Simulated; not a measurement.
CaTiO3 (cubic perovskite), relaxed with r2SCAN: it is cubic, Pm-3m (No. 221); conventional cell a = 3.852 Å, 11.43 Å³ an atom. Around Ca lie 12 O at 2.72 Å; around Ti lie 6 O at 1.93 Å; around O lie 2 Ti at 1.93 Å and 4 Ca at 2.72 Å. It was then strained (uniaxial along z, other directions held), atoms relaxed again within the symmetry left. Unstrained, HSE06 gives 3.395 eV (R → Γ, 4×4×4 mesh), and the band edges keep their places in every row. Only one sign of strain is shown, since it lowers the symmetry, and equivalent edge states can then move with another slope on the other side. Stress is positive in compression. No spin polarisation and no zero-point or thermal motion; the cell was built from a prototype and may be hypothetical.

Axes as in this cell:
```
CELL_PARAMETERS angstrom
3.85202 0.00000 0.00000
0.00000 3.85202 0.00000
0.00000 0.00000 3.85202
ATOMIC_POSITIONS crystal
Ca 0.00000 0.00000 0.00000
Ti 0.50000 0.50000 0.50000
O 0.50000 0.50000 0.00000
O 0.50000 0.00000 0.50000
O 0.00000 0.50000 0.50000
```

```csv
strain (%),ε,"ΔE_g, HSE06 (eV)","Δσ_zz, r2SCAN (GPa)","Δ(mean ε∞, r2SCAN)"
+1.0,+0.0100,-0.042,-3.53,+0.02
+2.0,+0.0200,-0.082,-6.70,+0.03
+4.0,+0.0400,-0.158,-12.07,+0.06
```

Task: Fit ΔE_g = a x + b x² to these rows by least squares, with x = ε.

Result: The normal equations take Σx² = 2.100e-03, Σx³ = 7.300e-05, Σx⁴ = 2.730e-06, ΣxΔE = -8.380e-03 and Σx²ΔE = -2.898e-04, and give a = -4.26 eV, b = +7.8 eV; the largest residual is 0.000 eV.

Task: Fit the change of σ_zz in the same way.

Result: Δσ_zz = -368.9 x + (1680) x² GPa. The slope, 369 GPa, is C₁₁ in these axes.

Task: Predict the withheld row at +3.0 % (x = +0.0300).

Result: ΔE_g ≈ -4.26 × (+0.0300) + (7.8) × (+0.0300)² = -0.121 eV, and Δσ_zz ≈ -9.55 GPa. The runs give -0.121 eV and -9.53 GPa, off by 0.000 eV and +0.02 GPa.

Task: Fit the last column too (unstrained value 5.58), and predict it for the withheld row.

Result: Δ = +1.75 x + (-6.4) x², which gives +0.05 at x = +0.0300; the run gives +0.04.

For a response run the program warns that the ground state's bands aren't all converged, so ε∞ carries an extra error.

Run times: 15 timed runs behind this (inputs of 5 atoms) needed 3.3 s to 1.8 min of wall time each (median 29 s), on 2 threads of AMD EPYC 7R13 (Zen 3), where recorded, plus one NVIDIA H100 GPU for 9 of the runs. Of these: r2SCAN single point (5 runs), 3.3 to 4 s each on 2 threads; HSE06 single point (5 runs), 16 to 70 s each on 2 threads, plus one NVIDIA H100 GPU for 4 of the runs. This isn't a like-for-like benchmark. Some hosts were shared, so the times are rough. The program was a development build.
